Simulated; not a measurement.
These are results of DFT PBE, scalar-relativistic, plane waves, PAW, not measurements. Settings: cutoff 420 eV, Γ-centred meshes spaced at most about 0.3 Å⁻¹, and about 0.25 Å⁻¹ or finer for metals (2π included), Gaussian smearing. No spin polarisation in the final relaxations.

All energies are static (0 K, no zero-point motion).

Two forms of BiSb₂Se were relaxed alike.

A.

```xyz
4
Lattice="5.3999 0.0000 0.0000 -2.7000 4.6765 0.0000 0.0000 0.0000 5.5848" Properties=species:S:1:pos:R:3 pbc="T T T"
Sb    0.0000    3.1176    0.0000
Sb    2.7000    1.5588    0.0000
Bi    0.0000    0.0000    2.7924
Se    0.0000    0.0000    0.0000
```

B.

```xyz
4
Lattice="4.2889 0.0000 0.0000 0.0000 4.2889 0.0000 0.0000 0.0000 6.1629" Properties=species:S:1:pos:R:3 pbc="T T T"
Sb    2.1445    0.0000    3.0814
Sb    0.0000    2.1445    3.0814
Bi    0.0000    0.0000    0.0000
Se    2.1445    2.1445    0.0000
```

Task: Which form is favoured at zero pressure, and by what margin per atom?

Result: B is lower, by 0.37 eV/atom. A has space group P6/mmm (No. 191), 35.3 Å³/atom and no gap on its mesh; B has space group P4/mmm (No. 123), 28.3 Å³/atom and no gap. Counting Sb or Se atoms around Bi (for each partner element, those within 1.25 times its shortest distance or 1.15 times the sum of covalent radii, where it is the nearest in units of that sum or under 1.3), A has Bi 2 and B has Bi 4. B holds Sb–Sb nets (shortest 3.03 Å); in A the shortest Sb–Sb distance is 3.12 Å, near bonding range too. Even the lower one lies +0.19 eV/atom against the reference forms of the elements (uncorrected), so neither is stable at this level. Both come from invented guesses. A third cell relaxed alike, in P4/mmm, lies 146 meV/atom below the lower of the two.

Weakly bound directions are ill-defined at this level, which has no dispersion term (P4/mmm), and this can change margins and order among such cells. Spin–orbit coupling, which can matter for Bi and Sb, is left out. In P6/mmm, P4/mmm an odd number of electrons in the primitive cell allows no gap without spin; a larger cell or a magnetic state could open one. A magnetic state wasn't ruled out in cells without spin, among them P6/mmm, P4/mmm. Cells relaxed within their symmetry can be saddle points.

Timing: 3 of the runs behind this (PBE cell relaxation; inputs of 4 atoms) needed 3.6 to 18 min of wall time each, on one thread of Intel Xeon at 2.5 GHz (Skylake/Cascade Lake). Launch command: `dft run input.yaml --threads 1 --pin off --max-ram 2560MiB --backend cpu --events-out ev --progress --plain --runs-dir out`. The hosts were shared, so the times are rough. The program was a development build.
